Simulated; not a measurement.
The system is CoP.

```xyz
2
Lattice="0.0000 2.3108 2.3108 2.3108 0.0000 2.3108 2.3108 2.3108 0.0000" Properties=species:S:1:pos:R:3 pbc="T T T"
Co    2.3108    2.3108    2.3108
P     0.0000    0.0000    0.0000
```

The cell was built by a generator and needn't be a form met in nature.

Alike in all runs: program unnamed; functional PBE; potentials or basis built-in PAW; cutoff 420 eV (not typed: the program's choice for these potentials); k mesh 8 × 8 × 8; occupations fermi-dirac, width 0.05 eV.

The same cell was started in several ways:

| start | free energy over the lowest (meV/atom) | net moment (μB) | site or absolute moments (μB) | gap |
| --- | --- | --- | --- | --- |
| collinear spin, ferromagnetic start of up to 3 μB; fixed moment 3 | 716.0 | 3.00 | Co +2.15; P +0.42 | - |
| collinear spin, ferromagnetic start of up to 2.5 μB; fixed moment 2.5 | 435.4 | 2.50 | Co +1.88; P +0.30 | - |
| collinear spin, ferromagnetic start of up to 1 μB; fixed moment 1 | 48.9 | 1.00 | Co +0.85; P +0.07 | - |
| collinear spin, ferromagnetic start of up to 0.5 μB; fixed moment 0.5 | 15.9 | 0.50 | Co +0.42; P +0.03 | - |
| collinear spin, program default start; fixed moment 0 | 0.0 | 0.00 | - | - |
| collinear spin, ferromagnetic start of up to 1.5 μB; fixed moment 1.5 | 119.1 | 1.50 | Co +1.21; P +0.14 | - |
| collinear spin, ferromagnetic start of up to 4 μB; fixed moment 4 | 1573.6 | 4.00 | Co +2.63; P +0.70 | - |
| collinear spin, ferromagnetic start of up to 2 μB; fixed moment 2 | 242.5 | 2.00 | Co +1.58; P +0.20 | - |

All polarised runs hold their moment fixed, so the table maps the energy against it. A still lower state may exist.

Caveats: the total moment is fixed, so each spin has its own Fermi level; a cell with one magnetic atom can't hold antiferromagnetic order, which such compounds often take (some runs).

Run times: 8 timed runs behind this (PBE single point; inputs of 2 atoms) took 0.97 to 1.5 s of wall time each (median 1.2 s), on 2 threads of Arm Neoverse V1. Launch command: `dft run input.yaml --threads 2 --pin off --max-ram 5632MiB --backend cpu --events-out ev --progress --plain --runs-dir out`. The hosts were shared, and the program was a development build.
